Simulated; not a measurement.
**Ti started on a Sr site and Sr started on a Sn site, 3.51 Å apart at the start in cubic perovskite SrSnO3, 40 atoms, charge 0**

Theory: DFT, PBEsol, PAW, plane waves.

The input as it was run:

```yaml
crystal:
  lattice:
    - [8.116700, 0.000000, 0.000000]
    - [0.000000, 8.116700, 0.000000]
    - [0.000000, 0.000000, 8.116700]
  atoms:
    - { symbol: Sr, position: [0.004639, 0.996549, 0.997902] }
    - { symbol: Sr, position: [0.997516, 0.999755, 0.495036] }
    - { symbol: Sr, position: [0.001508, 0.503712, 0.000466] }
    - { symbol: Sr, position: [0.003747, 0.498207, 0.499365] }
    - { symbol: Sr, position: [0.498973, 0.003343, 0.002109] }
    - { symbol: Sr, position: [0.499666, 0.993907, 0.497471] }
    - { symbol: Sr, position: [0.502197, 0.500086, 0.995967] }
    - { symbol: Sr, position: [0.248328, 0.247473, 0.245638] }
    - { symbol: Ti, position: [0.499267, 0.495288, 0.499383] }
    - { symbol: Sn, position: [0.249764, 0.250039, 0.751917] }
    - { symbol: Sn, position: [0.249077, 0.750343, 0.247838] }
    - { symbol: Sn, position: [0.250158, 0.748785, 0.751370] }
    - { symbol: Sn, position: [0.751431, 0.249211, 0.252580] }
    - { symbol: Sn, position: [0.750839, 0.245438, 0.746417] }
    - { symbol: Sn, position: [0.749180, 0.745464, 0.248382] }
    - { symbol: Sn, position: [0.753964, 0.751199, 0.750294] }
    - { symbol: O, position: [0.249609, 0.252607, 0.995496] }
    - { symbol: O, position: [0.250030, 0.253496, 0.503490] }
    - { symbol: O, position: [0.246824, 0.747974, 0.998863] }
    - { symbol: O, position: [0.247768, 0.750336, 0.499991] }
    - { symbol: O, position: [0.749916, 0.246306, 0.999525] }
    - { symbol: O, position: [0.747143, 0.250519, 0.499270] }
    - { symbol: O, position: [0.749461, 0.753809, 0.997099] }
    - { symbol: O, position: [0.748236, 0.750098, 0.496283] }
    - { symbol: O, position: [0.999194, 0.256695, 0.252561] }
    - { symbol: O, position: [0.998242, 0.246052, 0.750184] }
    - { symbol: O, position: [0.002025, 0.750021, 0.248774] }
    - { symbol: O, position: [0.001459, 0.753145, 0.746461] }
    - { symbol: O, position: [0.500815, 0.250438, 0.251910] }
    - { symbol: O, position: [0.496253, 0.252653, 0.753412] }
    - { symbol: O, position: [0.499704, 0.750162, 0.250645] }
    - { symbol: O, position: [0.503778, 0.753160, 0.752903] }
    - { symbol: O, position: [0.252016, 0.994929, 0.252550] }
    - { symbol: O, position: [0.249829, 0.003523, 0.748580] }
    - { symbol: O, position: [0.251006, 0.500183, 0.249796] }
    - { symbol: O, position: [0.254263, 0.500635, 0.748346] }
    - { symbol: O, position: [0.748238, 0.000706, 0.251096] }
    - { symbol: O, position: [0.746957, 0.999811, 0.744330] }
    - { symbol: O, position: [0.753397, 0.495104, 0.245215] }
    - { symbol: O, position: [0.746519, 0.500421, 0.747926] }
  symmetry: { detect: false }
kpoints:
  mp_grid: { grid: [1, 1, 1], shift: [0.25, 0.25, 0.25] }
hamiltonian:
  xc: pbesol
scf:
  occupations: { method: fermi_dirac, width: 0.01 }
relax:
  f_tol: 0.03
  max_steps: 80
  escape_saddle: false
  adjacent_minimum: "off"
output:
  forces: true
  eigenvalues: true
  populations: true
```

Command:

```sh
dft run in.yaml --threads 7 --pin off --max-ram 13300MiB --runs-dir r --events-out ev --progress --plain
```

The program printed, less machine lines and repeats, with […] for rows cut from tables:

```
Pseudopotentials: kind: paw
Functional definition: PBEsol
  exchange = pbesol_x
  correlation = pbesol_c
Crystal: 40 atoms, lattice volume = 534.735 Å³
Basis set: ecut = 420 eV, 10395 PW (Γ), exchange–correlation on 120×120×120 points (8 copies of the dense FFT grid, shifted against one another)
Bands: 207, of which v1, the nominal top of the filled ones, is band 167 counted from 1 (166 counted from 0)
Symmetry: 1 space group operations
k-points: 1
Non-local potential: Sr, projectors of the file, l = 0: 3, l = 1: 2, l = 2: 2
Non-local potential: Ti, projectors of the file, l = 0: 3, l = 1: 2, l = 2: 3, l = 3: 1
Non-local potential: Sn, projectors of the file, l = 0: 2, l = 1: 2, l = 2: 2, l = 3: 2
Non-local potential: O, projectors of the file, l = 0: 2, l = 1: 2, l = 2: 1
PAW form: soft (Blöchl's): semilocal exchange-correlation on the pseudo side does not see the compensation charge
PAW frozen core: Sr, regenerated for the run's functional, and the local potential with it (the file was generated under x = pbe(κ = 0.804, μ = 0.2195149727645171), c = pbe(β = 0.06672455060314922))
PAW frozen core: Ti, regenerated for the run's functional, and the local potential with it (the file was generated under x = pbe(κ = 0.804, μ = 0.2195149727645171), c = pbe(β = 0.06672455060314922))
PAW frozen core: Sn, regenerated for the run's functional, and the local potential with it (the file was generated under x = pbe(κ = 0.804, μ = 0.2195149727645171), c = pbe(β = 0.06672455060314922))
PAW frozen core: O, regenerated for the run's functional, and the local potential with it (the file was generated under x = pbe(κ = 0.804, μ = 0.2195149727645171), c = pbe(β = 0.06672455060314922))
PAW one-centre angular grid: Sr, 110 points (default); XC on 64 Gauss nodes
PAW one-centre angular grid: Ti, 590 points (default); XC on 64 Gauss nodes
PAW one-centre angular grid: Sn, 590 points (default); XC on 64 Gauss nodes
PAW one-centre angular grid: O, 110 points (default); XC on 64 Gauss nodes
Initial density: superposition of atomic densities (neutral atoms: chi_scale 0, normalization atom), corrected by the library's trained network
Initial wavefunctions: pseudopotential atomic-orbital guess
Functional: x = pbesol(κ = 0.804, μ = 0.12345679012345678), c = pbesol(β = 0.046)
SCF iter   1: F=—  HF=-85540.094408 eV  |F-HF|=—  |Δ(HF+E_count)|=         —  Δρ=2.29e-2  dr2=4.79e0  ethr=1.77e-3  ⟨swp⟩=9.0  Hψ=1078  notcnv=0  defer=14
preconditioner: auto → Resta (q_TF=auto, 2.522 Å⁻¹)  ε∞=4.0  [insulator: Δε(μ)=0.766 eV  Ē_g=16.375 eV  σ=0.010 eV  W_gap=1.00  n_scr=146 (ndim 8)  ℏωp=28.3 eV  f_vac=0.001  D(μ)=0.00/eV (n_scr^D=0)  ε∞_Penn≈4.0]
SCF iter   2: F=—  HF=-85539.473796 eV  |F-HF|=—  |Δ(HF+E_count)|=   6.21e-1  Δρ=8.45e-3  dr2=6.80e-1  ethr=1.43e-3  ⟨swp⟩=2.0  Hψ=244  notcnv=0  defer=35
[…]
SCF 1 converged in 9 iterations: F = -85539.398690 eV  dr2 = 3.67e-6
  greatest PAW one-centre occupation: 0.999 electrons in one spin orbital (limit 2), on the Ti atom at site 8 (counted from 0), in its partial waves of l = 0
relax step   1: F+E_penalty+E_count = -85539.39868978 eV  Δ(F+E_penalty+E_count) = +0.000e0 eV  max|allowed force component| = 5.195e0 eV/Å  Δτ_max = 0.0000 Å  (9 SCF iters, dr2 threshold 2.25e-5 eV, accepted)
Initial density: handed on by an earlier stage of this run
Initial wavefunctions: those handed on with the density
[…]
[…]
SCF 2 converged in 6 iterations: F = -85542.399747 eV  dr2 = 1.05e-5
relax step   2: F+E_penalty+E_count = -85542.39974731 eV  Δ(F+E_penalty+E_count) = -3.001e0 eV  max|allowed force component| = 9.641e-1 eV/Å  Δτ_max = 0.1950 Å  (6 SCF iters, dr2 threshold 1.00e-4 eV, accepted)
[…]
relax step   3: F+E_penalty+E_count = -85543.61216196 eV  Δ(F+E_penalty+E_count) = -1.212e0 eV  max|allowed force component| = 1.842e0 eV/Å  Δτ_max = 0.1949 Å  (6 SCF iters, dr2 threshold 5.81e-5 eV, accepted)
[…]
relax step   4: F+E_penalty+E_count = -85544.85729744 eV  Δ(F+E_penalty+E_count) = -1.245e0 eV  max|allowed force component| = 1.735e0 eV/Å  Δτ_max = 0.1951 Å  (6 SCF iters, dr2 threshold 1.00e-4 eV, accepted)
[…]
relax step   5: F+E_penalty+E_count = -85545.89483213 eV  Δ(F+E_penalty+E_count) = -1.038e0 eV  max|allowed force component| = 2.045e0 eV/Å  Δτ_max = 0.1952 Å  (6 SCF iters, dr2 threshold 1.00e-4 eV, accepted)
[…]
relax step   6: F+E_penalty+E_count = -85547.25549158 eV  Δ(F+E_penalty+E_count) = -1.361e0 eV  max|allowed force component| = 2.050e0 eV/Å  Δτ_max = 0.2000 Å  (6 SCF iters, dr2 threshold 1.00e-4 eV, accepted)
preconditioner: auto → Resta (q_TF=auto, 2.522 Å⁻¹)  ε∞=3.9  [insulator: Δε(μ)=2.247 eV  Ē_g=16.723 eV  σ=0.010 eV  W_gap=1.00  n_scr=146 (ndim 8)  ℏωp=28.3 eV  f_vac=0.012  D(μ)=0.00/eV (n_scr^D=0)  ε∞_Penn≈3.9]
relax step   7: F+E_penalty+E_count = -85548.53845546 eV  Δ(F+E_penalty+E_count) = -1.283e0 eV  max|allowed force component| = 8.384e-1 eV/Å  Δτ_max = 0.1946 Å  (7 SCF iters, dr2 threshold 1.00e-4 eV, accepted)
preconditioner: auto → Resta (q_TF=auto, 2.522 Å⁻¹)  ε∞=3.9  [insulator: Δε(μ)=2.329 eV  Ē_g=16.726 eV  σ=0.010 eV  W_gap=1.00  n_scr=146 (ndim 8)  ℏωp=28.3 eV  f_vac=0.014  D(μ)=0.00/eV (n_scr^D=0)  ε∞_Penn≈3.9]
relax step   8: F+E_penalty+E_count = -85549.70489411 eV  Δ(F+E_penalty+E_count) = -1.166e0 eV  max|allowed force component| = 7.931e-1 eV/Å  Δτ_max = 0.2000 Å  (7 SCF iters, dr2 threshold 1.00e-4 eV, accepted)
preconditioner: auto → Resta (q_TF=auto, 2.522 Å⁻¹)  ε∞=3.9  [insulator: Δε(μ)=2.401 eV  Ē_g=16.717 eV  σ=0.010 eV  W_gap=1.00  n_scr=146 (ndim 8)  ℏωp=28.3 eV  f_vac=0.015  D(μ)=0.00/eV (n_scr^D=0)  ε∞_Penn≈3.9]
relax step   9: F+E_penalty+E_count = -85550.53212279 eV  Δ(F+E_penalty+E_count) = -8.272e-1 eV  max|allowed force component| = 5.181e-1 eV/Å  Δτ_max = 0.1951 Å  (7 SCF iters, dr2 threshold 1.00e-4 eV, accepted)
preconditioner: auto → Resta (q_TF=auto, 2.522 Å⁻¹)  ε∞=3.8  [insulator: Δε(μ)=2.353 eV  Ē_g=16.758 eV  σ=0.010 eV  W_gap=1.00  n_scr=146 (ndim 8)  ℏωp=28.3 eV  f_vac=0.015  D(μ)=0.00/eV (n_scr^D=0)  ε∞_Penn≈3.8]
relax step  10: F+E_penalty+E_count = -85550.91162585 eV  Δ(F+E_penalty+E_count) = -3.795e-1 eV  max|allowed force component| = 3.490e-1 eV/Å  Δτ_max = 0.2000 Å  (7 SCF iters, dr2 threshold 1.00e-4 eV, accepted)
preconditioner: auto → Resta (q_TF=auto, 2.522 Å⁻¹)  ε∞=3.8  [insulator: Δε(μ)=2.414 eV  Ē_g=16.772 eV  σ=0.010 eV  W_gap=1.00  n_scr=146 (ndim 8)  ℏωp=28.3 eV  f_vac=0.013  D(μ)=0.00/eV (n_scr^D=0)  ε∞_Penn≈3.8]
relax step  11: F+E_penalty+E_count = -85551.15756621 eV  Δ(F+E_penalty+E_count) = -2.459e-1 eV  max|allowed force component| = 4.607e-1 eV/Å  Δτ_max = 0.2000 Å  (7 SCF iters, dr2 threshold 5.20e-5 eV, accepted)
preconditioner: auto → Resta (q_TF=auto, 2.522 Å⁻¹)  ε∞=3.8  [insulator: Δε(μ)=2.462 eV  Ē_g=16.776 eV  σ=0.010 eV  W_gap=1.00  n_scr=146 (ndim 8)  ℏωp=28.3 eV  f_vac=0.010  D(μ)=0.00/eV (n_scr^D=0)  ε∞_Penn≈3.8]
relax step  12: F+E_penalty+E_count = -85551.34512934 eV  Δ(F+E_penalty+E_count) = -1.876e-1 eV  max|allowed force component| = 5.836e-1 eV/Å  Δτ_max = 0.1966 Å  (7 SCF iters, dr2 threshold 9.63e-5 eV, accepted)
preconditioner: auto → Resta (q_TF=auto, 2.522 Å⁻¹)  ε∞=3.8  [insulator: Δε(μ)=2.483 eV  Ē_g=16.795 eV  σ=0.010 eV  W_gap=1.00  n_scr=146 (ndim 8)  ℏωp=28.3 eV  f_vac=0.010  D(μ)=0.00/eV (n_scr^D=0)  ε∞_Penn≈3.8]
relax step  13: F+E_penalty+E_count = -85551.53983633 eV  Δ(F+E_penalty+E_count) = -1.947e-1 eV  max|allowed force component| = 3.324e-1 eV/Å  Δτ_max = 0.1908 Å  (6 SCF iters, dr2 threshold 1.00e-4 eV, accepted)
preconditioner: auto → Resta (q_TF=auto, 2.522 Å⁻¹)  ε∞=3.8  [insulator: Δε(μ)=2.603 eV  Ē_g=16.787 eV  σ=0.010 eV  W_gap=1.00  n_scr=146 (ndim 8)  ℏωp=28.3 eV  f_vac=0.006  D(μ)=0.00/eV (n_scr^D=0)  ε∞_Penn≈3.8]
relax step  14: F+E_penalty+E_count = -85551.77554653 eV  Δ(F+E_penalty+E_count) = -2.357e-1 eV  max|allowed force component| = 2.065e-1 eV/Å  Δτ_max = 0.2000 Å  (6 SCF iters, dr2 threshold 3.59e-5 eV, accepted)
preconditioner: auto → Resta (q_TF=auto, 2.522 Å⁻¹)  ε∞=3.8  [insulator: Δε(μ)=2.636 eV  Ē_g=16.792 eV  σ=0.010 eV  W_gap=1.00  n_scr=146 (ndim 8)  ℏωp=28.3 eV  f_vac=0.006  D(μ)=0.00/eV (n_scr^D=0)  ε∞_Penn≈3.8]
relax step  15: F+E_penalty+E_count = -85551.84293904 eV  Δ(F+E_penalty+E_count) = -6.739e-2 eV  max|allowed force component| = 3.667e-1 eV/Å  Δτ_max = 0.2000 Å  (6 SCF iters, dr2 threshold 1.38e-5 eV, accepted)
preconditioner: auto → Resta (q_TF=auto, 2.522 Å⁻¹)  ε∞=3.8  [insulator: Δε(μ)=2.751 eV  Ē_g=16.814 eV  σ=0.010 eV  W_gap=1.00  n_scr=146 (ndim 8)  ℏωp=28.3 eV  f_vac=0.006  D(μ)=0.00/eV (n_scr^D=0)  ε∞_Penn≈3.8]
relax step  16: F+E_penalty+E_count = -85551.87726554 eV  Δ(F+E_penalty+E_count) = -3.433e-2 eV  max|allowed force component| = 1.152e-1 eV/Å  Δτ_max = 0.1392 Å  (6 SCF iters, dr2 threshold 5.19e-5 eV, accepted)
preconditioner: auto → Resta (q_TF=auto, 2.522 Å⁻¹)  ε∞=3.8  [insulator: Δε(μ)=2.777 eV  Ē_g=16.829 eV  σ=0.010 eV  W_gap=1.00  n_scr=146 (ndim 8)  ℏωp=28.3 eV  f_vac=0.006  D(μ)=0.00/eV (n_scr^D=0)  ε∞_Penn≈3.8]
relax step  17: F+E_penalty+E_count = -85551.89317310 eV  Δ(F+E_penalty+E_count) = -1.591e-2 eV  max|allowed force component| = 5.931e-2 eV/Å  Δτ_max = 0.0898 Å  (6 SCF iters, dr2 threshold 1.31e-6 eV, accepted)
preconditioner: auto → Resta (q_TF=auto, 2.522 Å⁻¹)  ε∞=3.8  [insulator: Δε(μ)=2.767 eV  Ē_g=16.826 eV  σ=0.010 eV  W_gap=1.00  n_scr=146 (ndim 8)  ℏωp=28.3 eV  f_vac=0.007  D(μ)=0.00/eV (n_scr^D=0)  ε∞_Penn≈3.8]
relax step  18: F+E_penalty+E_count = -85551.89635925 eV  Δ(F+E_penalty+E_count) = -3.186e-3 eV  max|allowed force component| = 6.393e-2 eV/Å  Δτ_max = 0.0456 Å  (7 SCF iters, accepted)
preconditioner: auto → Resta (q_TF=auto, 2.522 Å⁻¹)  ε∞=3.8  [insulator: Δε(μ)=2.764 eV  Ē_g=16.820 eV  σ=0.010 eV  W_gap=1.00  n_scr=146 (ndim 8)  ℏωp=28.3 eV  f_vac=0.007  D(μ)=0.00/eV (n_scr^D=0)  ε∞_Penn≈3.8]
[…]
SCF 19 converged in 6 iterations: F = -85551.897248 eV  dr2 = 1.81e-8
relax step  19: F+E_penalty+E_count = -85551.89724811 eV  Δ(F+E_penalty+E_count) = -8.889e-4 eV  max|allowed force component| = 2.616e-2 eV/Å  Δτ_max = 0.0162 Å  (6 SCF iters, dr2 threshold 1.08e-6 eV, accepted)
[…]
preconditioner: auto → Resta (q_TF=auto, 2.522 Å⁻¹)  ε∞=3.8  [insulator: Δε(μ)=2.765 eV  Ē_g=16.821 eV  σ=0.010 eV  W_gap=1.00  n_scr=146 (ndim 8)  ℏωp=28.3 eV  f_vac=0.007  D(μ)=0.00/eV (n_scr^D=0)  ε∞_Penn≈3.8]
[…]
SCF iter   5: F=-85551.897248 eV  HF=-85551.897248 eV  |F-HF|=2.91e-11  |Δ(HF+E_count)|=  8.73e-11  Δρ=5.54e-8  dr2=8.55e-12  ethr=1.00e-12  ⟨swp⟩=1.0  Hψ=171  notcnv=0
SCF iter   6: F=-85551.897248 eV  HF=-85551.897248 eV  |F-HF|=0.00e0  |Δ(HF+E_count)|=    0.00e0  Δρ=2.25e-8  dr2=9.88e-13  ethr=1.00e-12  ⟨swp⟩=1.0  Hψ=382  notcnv=0
SCF 20 converged in 6 iterations: F = -85551.897248 eV  dr2 = 9.88e-13
relax step  20: F+E_penalty+E_count = -85551.89724812 eV  Δ(F+E_penalty+E_count) = -7.887e-9 eV  max|allowed force component| = 2.613e-2 eV/Å  Δτ_max = 0.0000 Å  (6 SCF iters, accepted)
SCF converged after 6 iterations
Free energy (F): -85551.897248 eV
Harris-Foulkes:  -85551.897248 eV  (|F-HF|=0.00e0)
Internal energy: -85551.897248 eV  (E = F + TS)
E sigma→0 (E₀):  -85551.897248 eV
Fermi energy:    10.217463 eV
--- Per-component energies (eV) ---
  E_band       = -982.835886
  E_kinetic    = 7793.823229
  E_local      = -19232.983567  (includes V_loc(G=0)·N_el)
  E_nonlocal   = 2603.743699
  E_hartree    = 8079.661287
  E_xc         = -5876.098641
  E_vxc        = -4346.964016  (∫ρ·V_xc dr)
  E_paw        = -54366.256437  (= ΣΔE_a)
  E_vpaw       = -3959.836399  (= ΣTr[D̂ρ^β])
  E_aug_tail   = 0.058597  (compensation charges beyond the density's cutoff)
  E_ewald      = -24557.900366
  E_core_change = 4.054952  (= ΣΔE_core)
  E_smearing   = -0.000000  (= −TS)
  E_closure    = 0.000000  (closes the sum)
  Σ components = -85551.897248   (vs F -85551.897248, Δ=0.00e0)
--- Forces (eV/Å), atoms counted from 1 ---
  atom   1  Sr    -0.00005100     0.00346677     0.00159553
  atom   2  Sr    -0.00032258     0.00407132    -0.00179271
  atom   3  Sr     0.00105433    -0.00835492     0.00186207
  atom   4  Sr    -0.00141487    -0.00704522     0.00052688
  atom   5  Sr     0.00026955     0.00349648    -0.00239565
  atom   6  Sr     0.00149723     0.00440157    -0.00007335
  atom   7  Sr     0.00049689    -0.00193645     0.00238770
  atom   8  Sr    -0.00007826    -0.00190556    -0.00504618
  atom   9  Ti    -0.00551096    -0.02612989     0.00495256
  atom  10  Sn    -0.00044210     0.00521200    -0.00685142
  atom  11  Sn    -0.00078041     0.00270761    -0.00531950
  atom  12  Sn    -0.00383815     0.00227096     0.00769673
  atom  13  Sn     0.00133247     0.00353771     0.00205340
  atom  14  Sn     0.00311194    -0.00082095     0.00301555
  atom  15  Sn     0.00444423     0.00295507    -0.01283994
  atom  16  Sn    -0.00042063     0.00884082     0.00533085
  atom  17  O      0.00090260     0.00220397     0.00367941
  atom  18  O      0.00705822     0.01224211    -0.00004205
  atom  19  O     -0.00032949     0.00112932     0.00138502
  atom  20  O     -0.00348199    -0.00112977    -0.00191574
  atom  21  O     -0.00097002    -0.00177250    -0.00125646
  atom  22  O      0.01362709    -0.00717721    -0.00237290
  atom  23  O      0.00124236    -0.00104876     0.00067400
  atom  24  O     -0.00008530    -0.00048479     0.00084710
  atom  25  O     -0.00049868    -0.00055023     0.00108331
  atom  26  O     -0.00414765    -0.00113882    -0.00050246
  atom  27  O      0.00134988     0.00007013    -0.00031440
  atom  28  O     -0.00054432     0.00028254     0.00063312
  atom  29  O     -0.00230686    -0.00229324     0.00119012
  atom  30  O      0.00092604    -0.00171538     0.00035433
  atom  31  O      0.00201574     0.00166312     0.00229860
  atom  32  O      0.00022848    -0.00267166    -0.00089994
  atom  33  O      0.00106846    -0.00060167     0.00285997
  atom  34  O      0.00050247    -0.00881276    -0.00323032
  atom  35  O     -0.00897155     0.00769031    -0.01152683
  atom  36  O     -0.00598108     0.00529711     0.01157465
  atom  37  O      0.00092729    -0.00742664    -0.00091976
  atom  38  O      0.00133034    -0.00564539     0.00164349
  atom  39  O     -0.00006589     0.00988975    -0.00012255
  atom  40  O     -0.00314408     0.00723240    -0.00022242
  max |Σ_I F_I| component: 7.40e-7 eV/Å
--- Band table (eV) ---
  k-point 0: bands = ["-47.4579", "-23.9886", "-23.9574", "-23.8309", "-23.1548", "-23.0562", "-22.9636", "-22.8974", "-22.8328", "-22.7800", "-22.6529", "-22.0394", "-11.5873", "-11.5040", "-11.4855", "-11.4429", "-11.3473", "-11.3197", "-11.2717", "-11.2430", "-11.1644", "-11.1207", "-11.0974", "-11.0618", "-11.0076", "-10.9634", "-10.9170", "-10.8501", "-10.8469", "-10.8361", "-10.8332", "-10.8 …
--- Relaxed structure (20 steps of the walk, 20 accepted, 0 SCFs on fresh bases) ---
  F+E_penalty+E_count = -85551.89724812 eV   max|allowed force component| = 2.613e-2 eV/Å
  atoms:
    - { symbol: Sr, position: [-0.01481704836652719, 0.9673620379267308, 1.0013222214458086] }
    - { symbol: Sr, position: [1.0077207166251996, 1.01365254216123, 0.49385139170873477] }
    - { symbol: Sr, position: [-0.03248510569180577, 0.5073386702828969, -0.009587860788939693] }
    - { symbol: Sr, position: [-0.0024815497371170965, 0.5229279377541718, 0.5051755231333972] }
    - { symbol: Sr, position: [0.48639311292000004, -0.019162904483577135, 0.00511367611722403] }
    - { symbol: Sr, position: [0.5224815969676706, 0.994494476183194, 0.48795789980178755] }
    - { symbol: Sr, position: [0.4932187408658816, 0.4825235539063435, 0.9957756811744576] }
    - { symbol: Sr, position: [0.2287674655359246, 0.25209776477500273, 0.23117215231743143] }
    - { symbol: Ti, position: [0.44427864063765693, 0.41192302036542255, 0.5066441836191662] }
    - { symbol: Sn, position: [0.2440041899150186, 0.2424040959363057, 0.7607327069906178] }
    - { symbol: Sn, position: [0.25738442018482083, 0.7460914482976917, 0.2535963418982816] }
    - { symbol: Sn, position: [0.2581488050951235, 0.7534837185706313, 0.7465424436045782] }
    - { symbol: Sn, position: [0.7470876636000989, 0.251090855229965, 0.2421666954087364] }
    - { symbol: Sn, position: [0.7482445520138072, 0.25115830736498035, 0.7524639679957952] }
    - { symbol: Sn, position: [0.7475811702633925, 0.7421926821544919, 0.25022991510728676] }
    - { symbol: Sn, position: [0.7443849466083424, 0.7511161523038039, 0.7437981303379183] }
    - { symbol: O, position: [0.21488697213474983, 0.34845327441463647, 0.9711053936418881] }
    - { symbol: O, position: [0.31274505231005795, 0.22481805477378716, 0.5171828075013365] }
    - { symbol: O, position: [0.28313039287298986, 0.7030963914572155, 0.9955870811794025] }
    - { symbol: O, position: [0.22639961108956255, 0.8022001623699258, 0.5022488792675531] }
    - { symbol: O, position: [0.8185295014897299, 0.2225169036067445, 0.9950307423301542] }
    - { symbol: O, position: [0.6538522853392186, 0.3051880531981548, 0.508377753647062] }
    - { symbol: O, position: [0.7426619656713649, 0.7897103344367428, 0.9947630441689564] }
    - { symbol: O, position: [0.7652742563160861, 0.7147025146427536, 0.49896635899085134] }
    - { symbol: O, position: [0.9666993134590663, 0.2820724218171746, 0.3334768962838011] }
    - { symbol: O, position: [1.0003619311733885, 0.28222671956621453, 0.6910472020256316] }
    - { symbol: O, position: [0.008509099296089664, 0.6855654013843524, 0.235344479707437] }
    - { symbol: O, position: [0.0055694634758777575, 0.7134140473608996, 0.7658711163879265] }
    - { symbol: O, position: [0.5126978448418668, 0.21020583776513238, 0.2077701234192328] }
    - { symbol: O, position: [0.4999426600502658, 0.22316427058772517, 0.8074542562832646] }
    - { symbol: O, position: [0.5035228918903992, 0.8027324430067586, 0.2560774079319567] }
    - { symbol: O, position: [0.5013295800944175, 0.8128365467309874, 0.7368711454163567] }
    - { symbol: O, position: [0.20484331632239888, 0.9779502409974482, 0.20324573115961214] }
    - { symbol: O, position: [0.210959778126393, 0.0004677877935748597, 0.8005241405176652] }
    - { symbol: O, position: [0.34558565093844107, 0.5119755184495441, 0.3333316533769182] }
    - { symbol: O, position: [0.3279257309875037, 0.5063837097804968, 0.6786344383351408] }
    - { symbol: O, position: [0.7908177561558423, -0.007733540063963134, 0.28294515134332304] }
    - { symbol: O, position: [0.7811485382187419, 1.0054593718307259, 0.6983447512995054] }
    - { symbol: O, position: [0.720397151985213, 0.5013107287645133, 0.19382220972452258] }
    - { symbol: O, position: [0.7252329383228464, 0.5021704465991692, 0.7918631661882191] }
--- Löwdin populations: 40 sites ---
  site symbol       q [e]
     0     Sr      8.2293
     1     Sr      8.2378
[…]
    38      O      6.9524
    39      O      6.9497
  spilling = 0.009660 (of n_electrons = 334.000000)
```

Absolute energies hang on the potentials; compare differences alone.

One k point and one spin start were run, so the state needn't be the lowest, and an added charge can sit in a band of the host.

Time: 72 s of wall time on 7 threads of a Neoverse-V2 processor, on a host shared with other runs; peak host memory 1.2 GiB.
